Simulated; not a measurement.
All numbers below come from DFT PBE, scalar-relativistic, plane waves, PAW. Settings: cutoff 420 eV, Γ-centred meshes spaced at most about 0.3 Å⁻¹, and about 0.25 Å⁻¹ or finer for metals (2π included), Gaussian smearing. No spin polarisation.

All energies are static (0 K, no zero-point motion).

Two relaxed structures of Hg2H3F:

1.

```cif
data_structure
_symmetry_space_group_name_H-M 'P4mm'
_symmetry_Int_Tables_number 99
_cell_length_a 3.2494
_cell_length_b 3.2494
_cell_length_c 12.9710
_cell_angle_alpha 90.000
_cell_angle_beta 90.000
_cell_angle_gamma 90.000
_cell_volume 136.95
loop_
_atom_site_label
_atom_site_type_symbol
_atom_site_symmetry_multiplicity
_atom_site_Wyckoff_symbol
_atom_site_fract_x
_atom_site_fract_y
_atom_site_fract_z
_atom_site_occupancy
Hg1 Hg 1 a 0.00000 0.00000 0.86965 1
Hg2 Hg 1 b 0.50000 0.50000 0.33712 1
H1 H 1 a 0.00000 0.00000 0.61940 1
H2 H 1 a 0.00000 0.00000 0.56150 1
H3 H 1 b 0.50000 0.50000 0.01997 1
F1 F 1 b 0.50000 0.50000 0.09236 1
```

2.

```cif
data_structure
_symmetry_space_group_name_H-M 'Amm2'
_symmetry_Int_Tables_number 38
_cell_length_a 4.6597
_cell_length_b 6.8060
_cell_length_c 7.4663
_cell_angle_alpha 90.000
_cell_angle_beta 90.000
_cell_angle_gamma 90.000
_cell_volume 236.79
loop_
_atom_site_label
_atom_site_type_symbol
_atom_site_symmetry_multiplicity
_atom_site_Wyckoff_symbol
_atom_site_fract_x
_atom_site_fract_y
_atom_site_fract_z
_atom_site_occupancy
Hg1 Hg 2 a 0.00000 0.50000 0.51508 1
Hg2 Hg 2 b 0.50000 0.50000 0.00825 1
H1 H 2 a 0.00000 0.50000 0.72788 1
H2 H 4 e 0.50000 0.74439 0.00291 1
F1 F 2 a 0.00000 0.50000 0.24296 1
```

Problem. Which is lower in energy, and by how much?

Solution. Cell 1 is lower, by 239 meV/atom. Cell 1 has space group P4mm (No. 99), 22.8 Å³/atom and no gap on its mesh; cell 2 has space group Amm2 (No. 38), 19.7 Å³/atom and a gap of 3.05 eV. Cell 1 holds H–H pairs as short as in free H₂ molecules (shortest 0.75 Å); in cell 2 the shortest H–H distance is 3.33 Å. In cell 1, around Hg on its first site lie 4 H at 3.01 Å, 1 H at 3.25 Å and 4 Hg at 3.25 Å; H on its first site has 1 H at 0.75 Å, 1 Hg at 3.25 Å, 4 H at 3.25 Å and 4 H at 3.34 Å; F is surrounded by 1 H at 0.94 Å and 1 Hg at 3.17 Å; 3 more sites not described. In cell 2, around Hg on its first site lie 1 H at 1.59 Å and 1 F at 2.03 Å; around H on a site of symmetry mm2 lies 1 Hg at 1.59 Å; F has 1 Hg at 2.03 Å; 2 more sites not described. Both come from invented guesses. The lowest form computed isn't among them: it has space group P4mm (No. 99), 22.4 Å³/atom and lies 29 meV/atom below the best shown.

No dispersion correction is applied, so the spacing and binding between layers, chains or molecules are poorly described (P4mm, Amm2), and this can change margins and order among such cells. These runs have no spin–orbit coupling, which can matter for Hg. Kohn–Sham gaps at this level usually fall short of measured ones. The missing spin–orbit coupling can work the other way here. With hydrogen, zero-point motion can shift such differences by 10 meV/atom or more. Cells relaxed within their symmetry can be saddle points. Some types were kept out of the candidates beforehand, so the set may lack a known form.
